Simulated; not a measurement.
The elements of this relaxed trial crystal are hidden behind letters.

```
lattice vectors (Å)
  -2.1714    2.1714    6.3938
   2.1714   -2.1714    6.3938
   2.1714    2.1714   -6.3938
fractional positions
X 0.2500 0.7500 0.5000
X 0.7500 0.2500 0.5000
X 0.0000 0.0000 0.0000
Z 0.5000 0.5000 0.0000
Q 0.0907 0.0907 0.5130
Q 0.4222 0.9093 0.0000
Q 0.5778 0.5778 0.4870
Q 0.9093 0.4222 0.0000
```

These are results of DFT PBE, scalar-relativistic, plane waves, PAW, not measurements. The final run on the 8-atom cell used 420 eV, a Γ-centred 10×10×10 mesh, 0.10 eV smearing and no spin polarisation.

- Space group: I-42m (No. 121)
- Conventional cell: a = 4.343 Å, c = 12.788 Å
- Volume per atom: 15.07 Å³
- Density: 6.64 g/cm³
- Energy over the elements: −1.23 eV/atom
- Gap on the 10×10×10 mesh of the 8-atom cell: 0 eV (a metal)

Energies are uncorrected and count from the elements' standard states at the same level.

Q: X is a p-block element of period 4, Z is a p-block element of period 6 and Q is a p-block element of period 2. Which elements are they?

A: X = Ga, Z = Bi, Q = O, so the formula is Ga3BiO4. Density times volume gives a mean mass of 6.64 × 15.07/1.6605 = 60.3 u per atom, and this set has 60.3 u. Ga on a site of symmetry -4 has 4 O at 1.88 Å; Bi is surrounded by 4 O at 2.59 Å and 4 Ga at 3.07 Å; O is surrounded by 2 Ga at 1.88 Å, 1 Bi at 2.59 Å and 1 Ga at 2.64 Å; 1 more site not described. Other sets within the hints have nearly the same mass, so mass alone doesn't settle it; this one was computed.

These runs have no spin–orbit coupling, which can matter for Bi. A later test with randomly moved atoms led to a structure 66 meV/atom lower, so this end is a saddle point or a shallow minimum. Another cell of the same search, in C222, lies 66 meV/atom lower, so this cell isn't the stable form at this level.

Run times: 3 of the runs behind this (PBE cell relaxation; inputs of 8 atoms) took 1.7 to 9.8 min of wall time each, on one thread of Intel Xeon Platinum 8375C (Ice Lake). Launch command: `dft run input.yaml --threads 1 --pin off --max-ram 2560MiB --backend cpu --events-out ev --progress --plain --runs-dir out`. The hosts were shared with other jobs. The program was a development build.
